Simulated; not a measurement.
Level of theory: DFT PBE, scalar-relativistic, plane waves, PAW. All cells share a 420 eV cutoff and Γ-centred k meshes spaced about 0.3 Å⁻¹ or finer (0.25 for metals, 2π included). No spin polarisation.

Temperature and zero-point effects are left out.

Compare these two cells of SiMo5, each relaxed at this level.

A.

```
CELL_PARAMETERS angstrom
4.42662 0.00000 0.00000
-2.21331 3.83356 0.00000
0.00000 0.00000 5.36594
ATOMIC_POSITIONS crystal
Si 0.00000 0.00000 0.00000
Mo 0.66667 0.33333 0.83102
Mo 0.33333 0.66667 0.67147
Mo 0.33333 0.66667 0.16898
Mo 0.66667 0.33333 0.32853
Mo 0.00000 0.00000 0.50000
```

B.

```
CELL_PARAMETERS angstrom
3.17749 0.00000 0.00000
0.00000 3.17749 0.00000
0.00000 0.00000 9.04712
ATOMIC_POSITIONS crystal
Si 0.00000 0.00000 0.00000
Mo 0.00000 0.00000 0.67215
Mo 0.50000 0.50000 0.84194
Mo 0.00000 0.00000 0.32785
Mo 0.50000 0.50000 0.15806
Mo 0.50000 0.50000 0.50000
```

**Question.** Which placement of the atoms is lower in energy, and by how much?

**Answer.** A is lower, by 29 meV/atom. The two share one framework of sites and differ in which element sits where. A has Si and Mo ordered on bcc sites, space group P-3m1 (No. 164), 15.2 Å³/atom and no gap on its mesh; B has Si and Mo ordered on bcc sites, space group P4/mmm (No. 123), 15.2 Å³/atom and no gap. Counting Mo atoms around Si (those within 1.25 times the shortest such distance or 1.15 times the sum of covalent radii; a plus sign parts nearer from farther groups), A has Si 8+6 and B has Si 8+2. In A, around Si lie 8 Mo at 2.68–2.71 Å and 6 Mo at 3.10 Å; around Mo on a site of symmetry 3m lie 5 Mo at 2.67–2.70 Å, 3 Si at 2.71 Å and 6 Mo at 3.11–3.13 Å; around Mo on a second site of symmetry 3m lie 8 Mo at 2.67–2.72 Å, 3 Si at 3.10 Å and 3 Mo at 3.15 Å; 1 more site not described. In B, Si is surrounded by 8 Mo at 2.66 Å, 2 Mo at 2.97 Å and 4 Si at 3.18 Å; Mo on a site of symmetry 4mm has 8 Mo at 2.72–2.73 Å, 1 Si at 2.97 Å and 5 Mo at 3.11–3.18 Å; Mo on a second site of symmetry 4mm is surrounded by 4 Si at 2.66 Å, 5 Mo at 2.72–2.86 Å and 5 Mo at 3.09–3.18 Å; 1 more site not described. Both come from trial cells of a structure search.

The k mesh leaves some 4 meV/atom of noise in the energy of each metallic cell. Trial moments fell under 0.15 μB along the way in P-3m1 and P4/mmm; another start might hold them. With atoms moved at random, A came back. B had no clear such test and can be a saddle point.

Wall-clock times, where recorded: PBE single point (2 runs, 6 atoms), 17 to 24 s each on one thread; PBE cell relaxation (2 runs, 6 atoms), 71 s to 2.4 min each on one thread; PBE phonon run, 12 min on 3 threads. They ran on Intel Xeon at 2.7 GHz. Launch command of the longest: `dft run input.yaml --threads 3 --pin off --max-ram 7680MiB --backend cpu --events-out ev --progress --plain --runs-dir out`. This isn't a like-for-like benchmark. The hosts were shared, and the program was a development build.
